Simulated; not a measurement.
**From a trial cell to the properties of LaSe (rocksalt structure)**

**The experiment.** The Crystallography Open Database holds a cell as deposited of cubic LaSe (space group Fm-3m), temperature not stated (1969): a = 6.044 Å, 27.60 Å³/atom.

Level of theory: DFT, PBEsol, scalar-relativistic, no spin polarisation; plane waves to 420 eV with PAW datasets, Γ-centred 10×10×10 mesh, 0.05 eV Gaussian smearing; PAW files: the program's generated set soft_2.

The start was a prototype's sites filled with these elements; the Crystallography Open Database holds the compound in this structure.

The first cell, 1 % over the database's volume:

```xyz
2
Lattice="0.0000 3.0340 3.0340 3.0340 0.0000 3.0340 3.0340 3.0340 0.0000" Properties=species:S:1:pos:R:3 pbc="T T T"
La    3.0340    3.0340    3.0340
Se    0.0000    0.0000    0.0000
```

The first steps of the search for zero pressure:

| run | level | k-mesh | kind | V (Å³/atom) | P (GPa) | gap on the mesh (eV) |
| --- | --- | --- | --- | --- | --- | --- |
| 1 | PBEsol | 10×10×10 | fixed cell | 27.93 | -1.8 | metal |
| 2 | PBEsol | 10×10×10 | fixed cell | 27.60 | -0.9 | metal |

(1) At which volume does PBEsol reach zero pressure?

Answer:

(1) 27.26 Å³/atom, about 2.4 % under the start.

The steps that followed:

| run | level | k-mesh | kind | V (Å³/atom) | P (GPa) | E − E(final) (meV/atom) | gap on the mesh (eV) |
| --- | --- | --- | --- | --- | --- | --- | --- |
| 3 | PBEsol | 10×10×10 | fixed cell | 27.26 | 0.0 | 0.0 | metal |

The final structure (symmetry read at 0.01 Å). Symmetry: Fm-3m, No. 225, cubic system. Conventional cell: a = 6.020 Å, b = 6.020 Å, c = 6.020 Å, α = 90.00°, β = 90.00°, γ = 90.00°. La (site symmetry m-3m) has 6 Se at 3.01 Å as nearest neighbours. Se (site symmetry m-3m) has 6 La at 3.01 Å as nearest neighbours. (Neighbours are counted to 15 % beyond the shortest distance.)

```
atom  site  symmetry       x       y       z
  La    4b      m-3m  0.5000  0.0000  0.0000
  Se    4a      m-3m  0.0000  0.0000  0.0000
```

- At the final geometry the gap, band path included, is zero (metallic).
- The equation of state gives B0 = 77 GPa and B0′ = 4.5.
- Against the elements' standard states, run alike and uncorrected, the formation energy is -2.03 eV/atom.

**Reading the result.**

The calculation's cell holds 27 valence electrons, an odd number. Without magnetic order each band takes two, so one stays part-filled and the crystal must be a metal. (Only strong correlation, outside this picture, could make a Mott insulator of it.) A formal count (La³⁺, Se²⁻) leaves 1 electron a formula unit beyond the anions' closed shells. It goes into the bands above the anion p states, which fits the metal found.

**Against experiment.** PBEsol gives 6.020 Å and 27.26 Å³/atom, −1.2 % in volume (−0.4 % in length) from the database's cell. PBEsol was built to cure PBE's overestimate of volumes, and the static lattice lacks thermal expansion.

Scalar-relativistic only: spin–orbit splittings of the heavy atoms' levels are missing. Spin polarisation wasn't tried.

Run times: 8 of the runs behind this (PBEsol single point; inputs of 2 atoms) needed 1.5 to 5.3 s of wall time each (median 1.6 s), on 4 threads of Arm Neoverse N1. Launch command: `dft run input.yaml --threads 4 --pin off --max-ram 4096MiB --backend cpu --events-out ev --progress --plain --runs-dir out`. The hosts were shared, so the times are rough. The program was a development build.
